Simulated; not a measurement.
# HoSb: rattling a relaxed structure

It was reached by relaxing an invented guess, and it needn't be the stable form of this composition.

Theory: DFT PBE, scalar-relativistic, plane waves, PAW, and for the lanthanide a 4f-in-core norm-conserving potential. Settings: cutoff 690 eV, Γ-centred mesh 12×12×6 on the computed 4-atom cell, Gaussian smearing of 0.10 eV; no spin polarisation.

The cell below (4 atoms, space group P6_3/mmc (No. 194)) is relaxed within its symmetry.

```
Ho Sb
1.0
     4.33729    0.00000    0.00000
    -2.16865    3.75620    0.00000
     0.00000    0.00000    7.40671
Ho Sb
2 2
Direct
  0.00000 0.00000 0.00000
  0.00000 0.00000 0.50000
  0.66667 0.33333 0.75000
  0.33333 0.66667 0.25000
```

For the test a repeat of it with 8 atoms (edges 4.34, 7.41, 7.51 Å) was strained at random (σ = 1.5 % a component), the atoms were moved at random (σ = 0.10 Å), and all was relaxed again on a coarse 6×4×4 mesh (in the run’s order of axes) with 0.20 eV smearing, with no symmetry imposed.

Spin–orbit coupling, which can matter for Sb, is left out.

Problem. Does it come back?

Solution. It returns, within 1 meV/atom of the unmoved cell on that mesh and with the same symmetry when read at 0.1 Å (C222_1 at 0.01 Å, so small strains and shifts remain). So it is stable against the distortions that fit this cell and that this random move excites. Modes that don't fit the cell aren't tested.

The lanthanide is trivalent by construction, without f bands, f moments or other valences.

Wall times, where recorded: PBE single point (8 atoms), 28 s; PBE cell relaxation (2 runs, 4 to 8 atoms), 47 s to 4.8 min each. They ran on one thread of AMD EPYC 9R45 (Zen 5). Launch command: `dft run input.yaml --threads 1 --pin off --max-ram 2816MiB --backend cpu --events-out ev --progress --plain --runs-dir out`. This isn't a like-for-like benchmark. The hosts were shared with other jobs. The program was a development build.
